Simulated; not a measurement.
A relaxation computed with an electronic-structure code, from input to last step.

```yaml
crystal:
  lattice:
    - [17.5, 0.0, 0.0]
    - [0.0, 9.3, 0.0]
    - [0.0, 0.0, 6.7309005008]
  atoms:
    - { symbol: Zn, position: [0.5555155317, 0.5, 0.3333333333] }
    - { symbol: Zn, position: [0.666546595, 0.5, 0.8333333333] }
    - { symbol: Zn, position: [0.333453405, 0.5, 0.3333333333] }
    - { symbol: Zn, position: [0.4444844683, 0.5, 0.8333333333] }
    - { symbol: S, position: [0.666546595, 0.5, 0.1666666667] }
    - { symbol: S, position: [0.4444844683, 0.5, 0.1666666667] }
    - { symbol: S, position: [0.5555155317, 0.5, 0.6666666667] }
    - { symbol: S, position: [0.333453405, 0.5, 0.6666666667] }
    - { symbol: H, position: [0.7432517022, 0.5, 0.7181927218] }
    - { symbol: H, position: [0.2567482978, 0.5, 0.2181927218] }
    - { symbol: H, position: [0.733354269, 0.5, 0.2669504251] }
    - { symbol: H, position: [0.266645731, 0.5, 0.7669504251] }
basis:
  ecutwfc: 420
kpoints:
  mp_grid: { grid: [1, 1, 5] }
hamiltonian:
  xc: pbe
scf:
  occupations: { method: gaussian, width: 0.05 }
output:
  forces: true
  stress: true
  eigenvalues: true
  populations: true
  write_density: true
  write_potential: true
  elf: true
  volumetric_format: npy
relax:
  adjacent_minimum: "off"
  f_tol: 0.02
  max_steps: 45
  cell: { fix: [a, b, alpha, beta, gamma], stress_tol: 0.03 }
```

```bash
dft run input.yaml --threads 4 --pin off --max-ram 11264MiB --backend cpu --events-out ev --progress --plain --runs-dir out
```

These are results of DFT PBE, scalar-relativistic, plane waves, PAW, not measurements.

Of 8 frames 7 are shown, positions in Å and forces in eV/Å; the SCF threshold varies from step to step. Steps run on the plane waves of an earlier cell, with a Pulay correction in the pressure. The basis is chosen afresh for the last frame, the zero of the energies, and at times for earlier ones too; energy and pressure can step there, also at an unchanged geometry. Where two frames share a geometry here, they differ by under 2 meV/atom and 0.3 GPa.

```xyz
12
Lattice="17.5000 0.0000 0.0000 0.0000 9.3000 0.0000 0.0000 0.0000 6.7309" Properties=species:S:1:pos:R:3:forces:R:3 pbc="T T T" step=1 free_energy_over_end_meV_per_atom=36.69 pressure_GPa=0.11
Zn    9.7215    4.6500    2.2436   -0.1120    0.0000    0.2476
Zn   11.6646    4.6500    5.6091    0.7359    0.0000   -0.6081
Zn    5.8354    4.6500    2.2436   -0.7359    0.0000   -0.6081
Zn    7.7785    4.6500    5.6091    0.1120    0.0000    0.2476
S    11.6646    4.6500    1.1218   -0.4591    0.0000    0.0985
S     7.7785    4.6500    1.1218    0.4984    0.0000    0.2769
S     9.7215    4.6500    4.4873   -0.4984    0.0000    0.2769
S     5.8354    4.6500    4.4873    0.4591    0.0000    0.0985
H    13.0069    4.6500    4.8341    0.0473    0.0000   -0.0358
H     4.4931    4.6500    1.4686   -0.0473    0.0000   -0.0358
H    12.8337    4.6500    1.7968   -0.0588    0.0000    0.0209
H     4.6663    4.6500    5.1623    0.0588    0.0000    0.0209
12
Lattice="17.5000 0.0000 0.0000 0.0000 9.3000 0.0000 0.0000 0.0000 6.7290" Properties=species:S:1:pos:R:3:forces:R:3 pbc="T T T" step=2 free_energy_over_end_meV_per_atom=6.36 pressure_GPa=0.01
Zn    9.6987    4.6500    2.3598   -0.0290    0.0000    0.2351
Zn   11.8049    4.6500    5.5233    0.3504    0.0000   -0.3420
Zn    5.6951    4.6500    2.1588   -0.3504    0.0000   -0.3420
Zn    7.8013    4.6500    5.7243    0.0290    0.0000    0.2351
S    11.5472    4.6500    1.0654   -0.1362    0.0000    0.1187
S     7.7700    4.6500    1.2378   -0.0579    0.0000   -0.1181
S     9.7300    4.6500    4.6023    0.0579    0.0000   -0.1181
S     5.9528    4.6500    4.4299    0.1362    0.0000    0.1187
H    13.1472    4.6500    4.7437   -0.1144    0.0000    0.1052
H     4.3528    4.6500    1.3792    0.1144    0.0000    0.1052
H    12.6855    4.6500    1.7925   -0.0235    0.0000    0.0012
H     4.8145    4.6500    5.1570    0.0235    0.0000    0.0012
12
Lattice="17.5000 0.0000 0.0000 0.0000 9.3000 0.0000 0.0000 0.0000 6.7051" Properties=species:S:1:pos:R:3:forces:R:3 pbc="T T T" step=3 free_energy_over_end_meV_per_atom=0.93 pressure_GPa=-0.06
Zn    9.6501    4.6500    2.3904   -0.0682    0.0000   -0.0044
Zn   11.9126    4.6500    5.4540    0.0282    0.0000   -0.0460
Zn    5.5874    4.6500    2.1015   -0.0282    0.0000   -0.0460
Zn    7.8499    4.6500    5.7430    0.0682    0.0000   -0.0044
S    11.4768    4.6500    1.0425    0.0394    0.0000   -0.0250
S     7.7121    4.6500    1.2558   -0.0409    0.0000   -0.0107
S     9.7879    4.6500    4.6083    0.0409    0.0000   -0.0107
S     6.0232    4.6500    4.3951   -0.0394    0.0000   -0.0250
H    13.2634    4.6500    4.7115   -0.0671    0.0000    0.0943
H     4.2366    4.6500    1.3589    0.0671    0.0000    0.0943
H    12.5909    4.6500    1.8089   -0.0369    0.0000   -0.0082
H     4.9091    4.6500    5.1615    0.0369    0.0000   -0.0082
12
Lattice="17.5000 0.0000 0.0000 0.0000 9.3000 0.0000 0.0000 0.0000 6.6638" Properties=species:S:1:pos:R:3:forces:R:3 pbc="T T T" step=4 free_energy_over_end_meV_per_atom=0.33 pressure_GPa=0.00
Zn    9.6148    4.6500    2.3615   -0.0218    0.0000   -0.0085
Zn   11.9433    4.6500    5.4196    0.0335    0.0000   -0.0522
Zn    5.5567    4.6500    2.0877   -0.0335    0.0000   -0.0522
Zn    7.8852    4.6500    5.6933    0.0218    0.0000   -0.0085
S    11.4551    4.6500    1.0268    0.0169    0.0000    0.0064
S     7.6783    4.6500    1.2396    0.0149    0.0000   -0.0268
S     9.8217    4.6500    4.5715   -0.0149    0.0000   -0.0268
S     6.0449    4.6500    4.3587   -0.0169    0.0000    0.0064
H    13.3023    4.6500    4.6995   -0.0470    0.0000    0.0644
H     4.1977    4.6500    1.3676    0.0470    0.0000    0.0644
H    12.5529    4.6500    1.8134    0.0024    0.0000    0.0167
H     4.9471    4.6500    5.1453   -0.0024    0.0000    0.0167
12
Lattice="17.5000 0.0000 0.0000 0.0000 9.3000 0.0000 0.0000 0.0000 6.6846" Properties=species:S:1:pos:R:3:forces:R:3 pbc="T T T" step=5 free_energy_over_end_meV_per_atom=0.18 pressure_GPa=0.00
Zn    9.6089    4.6500    2.3620   -0.0183    0.0000   -0.0030
Zn   11.9374    4.6500    5.4401    0.0218    0.0000   -0.0576
Zn    5.5626    4.6500    2.0978   -0.0218    0.0000   -0.0576
Zn    7.8911    4.6500    5.7043    0.0183    0.0000   -0.0030
S    11.4481    4.6500    1.0261    0.0076    0.0000    0.0278
S     7.6778    4.6500    1.2313    0.0092    0.0000   -0.0112
S     9.8222    4.6500    4.5736   -0.0092    0.0000   -0.0112
S     6.0519    4.6500    4.3684   -0.0076    0.0000    0.0278
H    13.3016    4.6500    4.7335   -0.0264    0.0000    0.0495
H     4.1984    4.6500    1.3912    0.0264    0.0000    0.0495
H    12.5415    4.6500    1.8191    0.0075    0.0000   -0.0054
H     4.9585    4.6500    5.1614   -0.0075    0.0000   -0.0054
12
Lattice="17.5000 0.0000 0.0000 0.0000 9.3000 0.0000 0.0000 0.0000 6.7022" Properties=species:S:1:pos:R:3:forces:R:3 pbc="T T T" step=6 free_energy_over_end_meV_per_atom=0.00 pressure_GPa=-0.01
Zn    9.6024    4.6500    2.3578    0.0158    0.0000    0.0031
Zn   11.9320    4.6500    5.4513   -0.0108    0.0000   -0.0356
Zn    5.5680    4.6500    2.1002    0.0108    0.0000   -0.0356
Zn    7.8976    4.6500    5.7088   -0.0158    0.0000    0.0031
S    11.4448    4.6500    1.0249   -0.0069    0.0000    0.0148
S     7.6785    4.6500    1.2186   -0.0288    0.0000    0.0109
S     9.8215    4.6500    4.5697    0.0288    0.0000    0.0109
S     6.0552    4.6500    4.3760    0.0069    0.0000    0.0148
H    13.3186    4.6500    4.7957   -0.0122    0.0000    0.0102
H     4.1814    4.6500    1.4446    0.0122    0.0000    0.0102
H    12.5461    4.6500    1.8075   -0.0130    0.0000   -0.0033
H     4.9539    4.6500    5.1586    0.0130    0.0000   -0.0033
12
Lattice="17.5000 0.0000 0.0000 0.0000 9.3000 0.0000 0.0000 0.0000 6.7072" Properties=species:S:1:pos:R:3:forces:R:3 pbc="T T T" step=8 free_energy_over_end_meV_per_atom=0.00 pressure_GPa=0.00
Zn    9.6021    4.6500    2.3607    0.0100    0.0000    0.0011
Zn   11.9272    4.6500    5.4507    0.0002    0.0000   -0.0141
Zn    5.5728    4.6500    2.0971   -0.0002    0.0000   -0.0141
Zn    7.8979    4.6500    5.7143   -0.0100    0.0000    0.0011
S    11.4382    4.6500    1.0228    0.0042    0.0000    0.0113
S     7.6791    4.6500    1.2188   -0.0118    0.0000    0.0038
S     9.8209    4.6500    4.5724    0.0118    0.0000    0.0038
S     6.0618    4.6500    4.3764   -0.0042    0.0000    0.0113
H    13.3194    4.6500    4.8092   -0.0033    0.0000    0.0041
H     4.1806    4.6500    1.4555    0.0033    0.0000    0.0041
H    12.5390    4.6500    1.8063   -0.0087    0.0000   -0.0061
H     4.9610    4.6500    5.1599    0.0087    0.0000   -0.0061
```

It took 55 s on 4 threads of Arm Neoverse V1, on a shared host, peak memory 1.2 GiB.